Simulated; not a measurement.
Equation of state of palladium, hcp

These are results of DFT, r2SCAN, plane waves (500 eV) with PAW, scalar-relativistic, not measurements. (PAW data from PBE, frozen cores regenerated.)

The cell is scaled uniformly from the relaxed one, with fractional coordinates and shape fixed. Energies are extrapolated to zero smearing, pressures are those at the given smearing. Magnetic state: ferromagnetic.

```
V (Å³/atom)  E − E₀ (meV/atom)  P (GPa)  sphere moment (μB)
     13.235              159.8    32.68                0.40
     13.836               64.1    18.86                0.42
     14.438               14.3     8.17                0.42
     15.039                0.0    -0.08                0.43
     15.641               13.0    -6.44                0.43
     16.243               46.9   -11.30                0.43
     16.844               96.9   -14.99                0.44
```

(1) Fit a third-order Birch-Murnaghan equation.

Answers

(1) V₀ = 15.03 Å³/atom, B₀ = 181 GPa, B₀′ = 5.5.

Cost: 7 timed runs behind this (r2SCAN equation of state; inputs of 2 atoms) needed 35 to 71 s of wall time each (median 48 s), on one thread of Intel Xeon Platinum 8259CL (Skylake/Cascade Lake). The hosts were shared with other jobs. The program was a development build.
